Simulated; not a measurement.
Molecular dynamics on a 2×2×1 supercell (16 atoms) of GaBi2B (ordering on zincblende), relaxed with r2SCAN. Forces come from r2SCAN in a PAW code: Langevin thermostat and barostat (NPT), 600 K, steps of 2 fs. Computed, non-magnetic; the trajectory is short and the cell small, so nothing here is a converged average. The structure comes from a prototype and may be hypothetical.

```yaml
crystal:
  lattice:
    - [8.339531251, 0.0, 0.0]
    - [0.0, 8.339531251, 0.0]
    - [0.0, 0.0, 6.0237586495]
  atoms:
    - { symbol: B, position: [0.0, 0.0, 0.0] }
    - { symbol: Bi, position: [0.0, 0.25, 0.2188854093] }
    - { symbol: Ga, position: [0.25, 0.25, 0.5] }
    - { symbol: Bi, position: [0.25, 0.0, 0.7811145907] }
    - { symbol: B, position: [0.0, 0.5, 0.0] }
    - { symbol: Bi, position: [0.0, 0.75, 0.2188854093] }
    - { symbol: Ga, position: [0.25, 0.75, 0.5] }
    - { symbol: Bi, position: [0.25, 0.5, 0.7811145907] }
    - { symbol: B, position: [0.5, 0.0, 0.0] }
    - { symbol: Bi, position: [0.5, 0.25, 0.2188854093] }
    - { symbol: Ga, position: [0.75, 0.25, 0.5] }
    - { symbol: Bi, position: [0.75, 0.0, 0.7811145907] }
    - { symbol: B, position: [0.5, 0.5, 0.0] }
    - { symbol: Bi, position: [0.5, 0.75, 0.2188854093] }
    - { symbol: Ga, position: [0.75, 0.75, 0.5] }
    - { symbol: Bi, position: [0.75, 0.5, 0.7811145907] }
kpoints:
  mp_grid: { grid: [2, 2, 2] }
hamiltonian:
  xc: r2scan
scf:
  occupations: { method: fermi_dirac, width: 0.052 }
md:
  ensemble: npt_langevin
  temperature: 600
  timestep: 2.0
  n_steps: 30
  initial_velocities: maxwell_boltzmann
  seed: 9857
```

Command: `dft run input.yaml --threads 4 --pin off --max-ram 3686MiB --backend cpu --events-out ev --progress --plain --runs-dir out`. It ended after 7.6 min on 4 threads of Arm Neoverse V1, with other jobs on the host, load about 0.6 per core; peak host memory 2.6 GiB.

```
step  t (fs)  T (K)  free energy F from step 0 (meV/atom)  kinetic energy (meV/atom)  pressure (GPa)  volume (Å³/atom)  largest force (eV/Å)
   0       0    562                                   0.0                       72.7            0.82             26.18                  0.10
   1       2    558                                   0.5                       72.1            0.83             26.18                  0.19
   2       4    535                                   2.1                       69.1            0.83             26.19                  0.38
   3       6    530                                   4.6                       68.5            0.84             26.20                  0.59
   4       8    487                                   8.0                       62.9            0.83             26.21                  0.78
   5      10    402                                  11.7                       52.0            0.81             26.23                  0.93
   6      12    396                                  15.6                       51.2            0.83             26.24                  1.06
   7      14    345                                  19.4                       44.6            0.81             26.26                  1.16
   8      16    298                                  22.7                       38.5            0.78             26.29                  1.20
   9      18    245                                  25.4                       31.6            0.74             26.31                  1.18
  10      20    278                                  27.4                       36.0            0.71             26.35                  1.20
  11      22    297                                  28.8                       38.4            0.66             26.39                  1.29
  12      24    295                                  29.9                       38.2            0.59             26.43                  1.37
  13      26    290                                  30.7                       37.5            0.51             26.47                  1.44
  14      28    299                                  31.2                       38.6            0.46             26.50                  1.51
  15      30    310                                  31.5                       40.0            0.45             26.51                  1.56
  16      32    326                                  31.8                       42.2            0.45             26.51                  1.60
  17      34    297                                  32.1                       38.4            0.43             26.52                  1.63
  18      36    310                                  32.4                       40.1            0.41             26.54                  1.65
  19      38    345                                  32.9                       44.6            0.39             26.56                  1.65
  20      40    338                                  33.8                       43.7            0.36             26.58                  1.65
  21      42    358                                  35.1                       46.3            0.35             26.59                  1.66
  22      44    351                                  36.3                       45.4            0.33             26.62                  1.66
  23      46    319                                  37.5                       41.3            0.27             26.64                  1.64
  24      48    316                                  38.5                       40.8            0.23             26.67                  1.61
  25      50    342                                  39.2                       44.2            0.19             26.70                  1.57
  26      52    331                                  39.8                       42.8            0.13             26.73                  1.54
  27      54    337                                  40.2                       43.6            0.07             26.76                  1.51
  28      56    327                                  40.6                       42.2            0.00             26.79                  1.48
  29      58    354                                  41.3                       45.7           -0.07             26.83                  1.45
```

The temperature starts at 562 K, is lowest at step 9 (245 K, 18 fs) and ends at 354 K. The thermostat hasn't had time to restore it. The atoms start on their lattice sites with kinetic energy alone, so much of it first passes into potential energy. The job's limit cut the run after 29 of 30 steps.

Positions (Å) and forces (eV/Å) at step 29:
```
cell (Å): 8.407 0.000 0.000; 0.000 8.407 0.000; 0.000 0.000 6.073
B    0.017   0.124   0.040    -0.366  -0.792  -0.627
Bi   0.040   2.050   1.317    -0.292   0.944   0.791
Ga   2.207   1.926   3.014    -0.502   0.689   0.097
Bi   2.136   0.056   4.853    -0.003  -1.152  -0.127
B   -0.050   4.244   0.096     0.364  -0.202  -0.099
Bi  -0.018   6.408   1.319     1.249  -0.051  -0.523
Ga   2.092   6.217   3.141     0.068   0.681  -0.327
Bi   2.002   4.122   4.747    -0.039  -0.180  -0.126
B    4.214  -0.105   0.159     0.135   0.566  -0.711
Bi   4.179   2.088   1.271     0.838   0.259  -0.047
Ga   6.318   2.174   3.060    -0.098  -0.174  -0.189
Bi   6.275   0.011   4.705     0.118   0.057   0.306
B    4.091   4.251  -0.114     0.424  -0.184   0.306
Bi   4.228   6.264   1.315     0.011  -0.402   0.813
Ga   6.533   6.236   3.066    -1.282   0.646   0.177
Bi   6.371   4.274   4.772    -0.625  -0.704   0.285
```
